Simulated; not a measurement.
**Eigenvalues along a path: PbS (rocksalt type)**

```xyz
2
Lattice="0.0000 2.4614 2.4614 2.4614 0.0000 2.4614 2.4614 2.4614 0.0000" Properties=species:S:1:pos:R:3 pbc="T T T"
Pb    0.0000    0.0000    0.0000
S     2.4614    2.4614    2.4614
```

The cell comes from a relaxation on PAW files under the same functional, begun from a prototype that needn't be the stable phase.

Computed with an electronic-structure code; functional PBE, scalar-relativistic. Settings: a Γ-centred 14×14×14 k mesh, Fermi–Dirac smearing of 0.1 eV, no spin polarisation. Methods: LAPW: all electrons, basis error target 1 meV/atom.

This run: volume at 0.55 of the series' base cell.

Spin–orbit coupling is left out, which matters for the heavy atoms.

Path points, in fractions of the reciprocal vectors: Γ (0.000, 0.000, 0.000), X (0.500, 0.000, 0.500), U (0.625, 0.250, 0.625), K (0.375, 0.375, 0.750), L (0.500, 0.500, 0.500), W (0.500, 0.250, 0.750). The distance column jumps between branches of the path. Levels in eV from the Fermi level; bands 16 to 28, counted from the lowest band of the run. The gap is zero, the pressure 107.5 GPa.

```
# k(1/Å) point b16 b17 b18 b19 b20 b21 b22 b23 b24 b25 b26 b27 b28
0.000 Γ -19.87 -18.49 -18.49 -18.47 -18.47 -18.47 -4.97 -4.97 -4.97 -3.50 5.50 5.50 5.50
0.160 - -19.78 -18.51 -18.48 -18.48 -18.45 -18.45 -5.71 -5.05 -5.05 -2.55 4.79 5.27 5.27
0.319 - -19.56 -18.53 -18.50 -18.46 -18.41 -18.41 -6.69 -5.30 -5.30 -1.11 3.47 3.90 5.01
0.479 - -19.42 -18.54 -18.43 -18.35 -18.35 -18.31 -7.48 -5.69 -5.69 -0.80 2.42 3.15 5.04
0.638 - -19.52 -18.58 -18.40 -18.27 -18.27 -17.67 -8.09 -6.16 -6.16 -2.68 2.55 3.80 5.45
0.798 - -19.72 -18.63 -18.37 -18.19 -18.19 -16.73 -8.59 -6.64 -6.64 -4.81 2.10 5.58 6.20
0.957 - -19.91 -18.66 -18.34 -18.11 -18.11 -15.61 -9.16 -7.05 -7.05 -6.58 1.79 7.06 7.21
1.117 - -20.04 -18.69 -18.32 -18.06 -18.06 -14.44 -10.06 -7.56 -7.32 -7.32 1.61 7.94 8.30
1.276 X -20.08 -18.69 -18.31 -18.04 -18.04 -13.79 -10.70 -7.82 -7.41 -7.41 1.55 8.21 8.91
1.333 - -20.08 -18.69 -18.31 -18.04 -18.04 -13.79 -10.69 -8.18 -7.39 -7.05 1.57 8.14 8.81
1.389 - -20.06 -18.69 -18.33 -18.05 -18.04 -13.79 -10.64 -8.69 -7.34 -6.55 1.63 7.95 8.52
1.446 - -20.03 -18.67 -18.34 -18.07 -18.05 -13.79 -10.57 -9.19 -7.24 -6.05 1.74 7.67 8.12
1.502 - -20.00 -18.66 -18.36 -18.09 -18.05 -13.81 -10.48 -9.69 -7.12 -5.57 1.88 7.33 7.64
1.558 - -19.95 -18.64 -18.39 -18.11 -18.06 -13.83 -10.35 -10.16 -6.95 -5.11 2.05 6.97 7.12
1.615 - -19.89 -18.62 -18.42 -18.14 -18.07 -13.87 -10.59 -10.20 -6.76 -4.67 2.25 6.57 6.59
1.671 - -19.83 -18.59 -18.45 -18.17 -18.08 -13.95 -10.96 -10.03 -6.54 -4.25 2.45 6.02 6.21
1.728 U -19.76 -18.56 -18.49 -18.21 -18.09 -14.07 -11.27 -9.84 -6.28 -3.86 2.64 5.47 5.83
2.509 K -19.76 -18.56 -18.49 -18.21 -18.09 -14.07 -11.27 -9.84 -6.28 -3.86 2.64 5.47 5.83
2.678 - -19.53 -18.59 -18.49 -18.31 -18.14 -14.78 -11.65 -9.15 -5.41 -2.78 2.91 3.88 4.77
2.848 - -19.30 -18.66 -18.44 -18.40 -18.20 -15.80 -11.39 -8.34 -4.46 -1.76 2.54 2.61 3.89
3.017 - -19.10 -18.69 -18.45 -18.43 -18.26 -16.83 -10.73 -7.47 -3.70 -0.65 1.74 1.95 3.26
3.186 - -18.99 -18.67 -18.49 -18.49 -18.32 -17.67 -9.80 -6.63 -3.53 0.63 1.09 1.88 2.95
3.355 - -19.12 -18.62 -18.54 -18.49 -18.38 -18.17 -8.65 -5.90 -3.91 0.06 2.12 2.95 3.05
3.524 - -19.48 -18.56 -18.52 -18.48 -18.43 -18.36 -7.33 -5.37 -4.44 -1.17 3.61 3.73 4.56
3.694 - -19.76 -18.51 -18.49 -18.47 -18.46 -18.45 -5.94 -5.06 -4.83 -2.53 4.58 5.08 5.54
3.863 Γ -19.87 -18.49 -18.49 -18.47 -18.47 -18.47 -4.97 -4.97 -4.97 -3.50 5.50 5.50 5.50
4.001 - -19.80 -18.50 -18.50 -18.47 -18.46 -18.46 -5.74 -4.92 -4.92 -2.79 4.73 5.41 5.41
4.139 - -19.59 -18.53 -18.53 -18.47 -18.42 -18.42 -6.97 -4.80 -4.80 -1.75 3.68 4.89 4.89
4.277 - -19.27 -18.57 -18.57 -18.47 -18.37 -18.37 -8.27 -4.61 -4.61 -0.88 2.82 3.91 3.91
4.416 - -18.89 -18.63 -18.63 -18.40 -18.31 -18.31 -9.55 -4.36 -4.36 -0.45 2.35 2.87 2.87
4.554 - -18.69 -18.69 -18.69 -18.25 -18.25 -18.06 -10.77 -4.07 -4.07 -0.54 1.94 1.94 2.35
4.692 - -18.73 -18.73 -18.65 -18.19 -18.19 -17.49 -11.87 -3.78 -3.78 -0.85 1.18 1.18 2.49
4.830 - -18.76 -18.76 -18.65 -18.16 -18.16 -16.94 -12.72 -3.56 -3.56 -1.09 0.66 0.66 2.59
4.968 L -18.77 -18.77 -18.65 -18.14 -18.14 -16.70 -13.07 -3.47 -3.47 -1.18 0.48 0.48 2.62
5.081 - -18.83 -18.76 -18.63 -18.18 -18.14 -16.57 -13.03 -3.93 -3.65 -0.86 0.09 0.72 3.16
5.194 - -18.97 -18.74 -18.60 -18.23 -18.14 -16.25 -12.92 -4.85 -4.18 -0.46 -0.36 1.44 4.08
5.307 - -19.16 -18.70 -18.55 -18.29 -18.14 -15.81 -12.73 -5.85 -5.01 -0.80 0.08 2.46 4.69
5.420 - -19.35 -18.67 -18.49 -18.33 -18.13 -15.32 -12.44 -6.82 -6.00 -0.96 0.54 3.50 4.75
5.532 - -19.51 -18.63 -18.44 -18.36 -18.10 -14.80 -12.07 -7.70 -7.02 -1.02 1.05 4.25 4.52
5.645 - -19.63 -18.59 -18.42 -18.39 -18.07 -14.32 -11.61 -8.45 -7.99 -1.03 1.60 4.26 4.44
5.758 - -19.71 -18.56 -18.41 -18.40 -18.05 -13.96 -11.13 -8.98 -8.79 -1.03 2.11 4.08 4.20
5.871 W -19.73 -18.55 -18.41 -18.41 -18.04 -13.82 -10.85 -9.17 -9.17 -1.02 2.36 4.01 4.01
5.951 - -19.75 -18.54 -18.47 -18.35 -18.04 -13.81 -10.80 -9.48 -8.85 -1.39 2.75 3.48 4.60
6.030 - -19.80 -18.53 -18.51 -18.28 -18.04 -13.81 -10.64 -9.77 -8.54 -2.20 2.99 3.63 5.22
6.110 - -19.86 -18.58 -18.46 -18.22 -18.04 -13.80 -10.37 -10.03 -8.24 -3.14 2.57 4.70 5.87
6.190 - -19.93 -18.62 -18.41 -18.16 -18.04 -13.80 -10.26 -10.01 -7.97 -4.11 2.21 5.81 6.53
6.270 - -19.99 -18.65 -18.37 -18.11 -18.04 -13.79 -10.45 -9.54 -7.74 -5.05 1.93 6.89 7.15
6.349 - -20.04 -18.68 -18.34 -18.07 -18.04 -13.79 -10.59 -8.99 -7.56 -5.96 1.72 7.69 7.87
6.429 - -20.07 -18.69 -18.32 -18.05 -18.04 -13.79 -10.67 -8.36 -7.45 -6.80 1.59 8.07 8.61
6.509 X -20.08 -18.69 -18.31 -18.04 -18.04 -13.79 -10.70 -7.82 -7.41 -7.41 1.55 8.21 8.91
```

Time and hardware: the run behind this (2 atoms in its input) needed 15 s of wall time on one thread of Intel Xeon 6975P-C (Granite Rapids), with a peak memory of 0.51 GiB. Launch command: `dft run input.yaml --threads 1 --pin off --max-ram 2048MiB --backend cpu --events-out ev --progress --plain --runs-dir out`. The host was shared with other jobs. The program was a development build.
